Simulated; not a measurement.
Computed with DFT PBE, scalar-relativistic, plane waves, PAW. All cells share a 420 eV cutoff and Γ-centred k meshes spaced at most about 0.3 Å⁻¹ (about 0.25 or finer for metals, 2π included). No spin polarisation.

Temperature and zero-point effects are left out.

Compare these two cells of BeCd₄Te, each relaxed at this level.

A.

```
CELL_PARAMETERS angstrom
4.48425 -4.55309 0.00000
4.48425 4.55309 0.00000
0.00000 0.00000 4.13529
ATOMIC_POSITIONS crystal
Be 0.50000 0.50000 0.50000
Cd 0.76115 0.76115 0.50000
Cd 0.23885 0.23885 0.50000
Cd 0.33039 0.66961 0.00000
Cd 0.66961 0.33039 0.00000
Te 0.00000 0.00000 0.00000
```

B.

```
CELL_PARAMETERS angstrom
6.08243 0.00000 0.00000
-3.04121 5.26753 0.00000
0.00000 0.00000 4.41370
ATOMIC_POSITIONS crystal
Be 0.00000 0.00000 0.00000
Cd 0.33333 0.66667 0.00000
Cd 0.68320 0.84160 0.50000
Cd 0.15840 0.84160 0.50000
Cd 0.15840 0.31680 0.50000
Te 0.66667 0.33333 0.00000
```

Task: Which form is favoured at zero pressure, and by what margin per atom?

Result: A is lower, by 180 meV/atom. A has space group Cmmm (No. 65), 28.1 Å³/atom and no gap on its mesh; B has space group P-6m2 (No. 187), 23.6 Å³/atom and no gap. The shortest distance is 2.34 Å (Be–Cd) in A and 2.77 Å (Be–Cd) in B. The lower one is the more open, so pressure narrows the difference. Even the lower one lies +0.19 eV/atom against the reference forms of the elements (uncorrected), so neither is stable at this level. In A, around Be lie 2 Cd at 2.34 Å and 4 Cd at 2.58 Å; Cd on a site of symmetry 2mm has 1 Be at 2.34 Å and 2 Te at 2.98 Å; Te has 6 Cd at 2.98–3.01 Å; 1 more site not described. In B, Be is surrounded by 6 Cd at 2.77 Å, 3 Cd at 3.51 Å and 3 Te at 3.51 Å; Cd on a site of symmetry -6m2 has 6 Cd at 2.88 Å, 3 Te at 3.51 Å and 3 Be at 3.51 Å; around Te lie 3 Cd at 3.51 Å, 3 Be at 3.51 Å and 12 Cd at 3.76 Å; 1 more site not described. Both come from invented guesses. The lowest form computed isn't among them: it has space group P4/nmm (No. 129), 26.5 Å³/atom and lies 170 meV/atom below the best shown.

These runs have no spin–orbit coupling, which can matter for Te. Cells relaxed within their symmetry can be saddle points. Some candidate types were left out of the draw beforehand, so a known form may be missing.
